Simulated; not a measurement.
# Notes on OsO$_{3}$

```
Os O
1.0
     2.37409   -4.53350    0.00000
     0.00000    2.88838   -4.22448
     3.14149    4.53350    0.00000
Os O
2 6
Cartesian
  1.2388 3.5371 -3.7809
  3.9966 2.0929 -1.6687
  0.6932 -1.3238 0.0000
  0.0000 0.8434 -1.2335
  1.6809 -1.1647 -2.9909
  2.0646 2.7680 -2.1122
  3.4510 0.9638 -3.3458
  2.7578 0.6008 -0.8787
```

Method: r2SCAN, no spin polarisation; PAW, plane waves to 500 eV, 6×6×6 Γ-centred mesh, methfessel-paxton occupations (width 0.0126 eV), atoms fixed.

Electronic structure: It is a metal, with about 4.2 states/eV a cell as the mean within 0.25 eV of the Fermi level, mostly Os d (53 %) and O p (44 %).
Contacts: Os–O at 2.01 Å: least valence density 0.88 e/Å³ and ELF 0.29 there. Both are smooth PAW fields, read partly inside the augmentation spheres.
Charges: Bader charges in e: Os +2.28, O -0.76. In the mean Os gives up most and O takes most.
Formation energy: -0.42 eV an atom against the elements' usual phases (free molecules for gases, crystals otherwise, with no correction for O₂ or N₂), so it is bound against them; other compounds may still compete. Relaxing would lower it.

Origin: a known structure type with other elements, at an estimated volume, so it need not be a known compound. Caveats: many states at the Fermi level without spin polarisation, so a magnetic state may lie lower; correlation that this level lacks may open a gap in such a compound; atoms or cell far from equilibrium.

The run behind this (8 atoms in its input) took 79 s on one thread (processor not recorded). The program was a development build.
